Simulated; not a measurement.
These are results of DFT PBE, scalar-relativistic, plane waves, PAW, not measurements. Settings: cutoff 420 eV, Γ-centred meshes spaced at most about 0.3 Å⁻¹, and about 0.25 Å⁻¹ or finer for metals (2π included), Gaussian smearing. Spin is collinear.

Temperature and zero-point effects are left out.

Compare these two cells of Ti2CdTe3, each relaxed at this level.

A. (parallel moments up to 0.9 μB)

```yaml
crystal:
  lattice:
    - [4.47642, 2.58446, 5.33074]
    - [-4.47642, 2.58446, 5.33074]
    - [0.00000, -5.16892, 5.33074]
  atoms:
    - { symbol: Cd, position: [0.00000, 0.00000, 0.00000] }
    - { symbol: Ti, position: [0.82394, 0.82394, 0.82394] }
    - { symbol: Ti, position: [0.17606, 0.17606, 0.17606] }
    - { symbol: Te, position: [0.00000, 0.50000, 0.00000] }
    - { symbol: Te, position: [0.50000, 0.00000, 0.00000] }
    - { symbol: Te, position: [0.00000, 0.00000, 0.50000] }
```

B. (parallel moments up to 0.9 μB)

```yaml
crystal:
  lattice:
    - [7.62278, 0.00000, 0.00000]
    - [-3.81139, 6.60152, 0.00000]
    - [0.00000, 0.00000, 3.51279]
  atoms:
    - { symbol: Cd, position: [0.00000, 0.00000, 0.00000] }
    - { symbol: Ti, position: [0.33333, 0.66667, 0.00000] }
    - { symbol: Ti, position: [0.66667, 0.33333, 0.00000] }
    - { symbol: Te, position: [0.50000, 0.00000, 0.50000] }
    - { symbol: Te, position: [0.50000, 0.50000, 0.50000] }
    - { symbol: Te, position: [0.00000, 0.50000, 0.50000] }
```

Task: Which would you expect to be lower, and how large is the difference?

Result: B is lower, by 245 meV/atom. A has space group R-3m (No. 166), 61.7 Å³/atom and no gap on its mesh; B has space group P6/mmm (No. 191), 29.5 Å³/atom and no gap. Counting Te atoms around Cd and Ti (those within 1.25 times the shortest such distance or 1.15 times the sum of covalent radii, 1.27 where that leaves under three; the shortest distance is added where it exceeds 1.18 times the sum of covalent radii), A has Ti 3, Cd 6 from 3.7 Å and B has Ti 6, Cd 12 from 4.2 Å. The denser one is the lower, and pressure would at first widen the difference. In A, Cd is surrounded by 2 Ti at 2.82 Å and 6 Te at 3.71 Å; around Ti lie 3 Te at 2.59 Å and 1 Cd at 2.82 Å; around Te lie 2 Ti at 2.59 Å and 2 Cd at 3.71 Å. In B, around Cd lie 2 Cd at 3.51 Å; Ti has 6 Te at 2.82 Å and 2 Ti at 3.51 Å; Te has 4 Ti at 2.82 Å. Both come from invented guesses.

These runs have no spin–orbit coupling, which can matter for Te. Another magnetic order may lie lower. Cells relaxed within their symmetry can be saddle points.
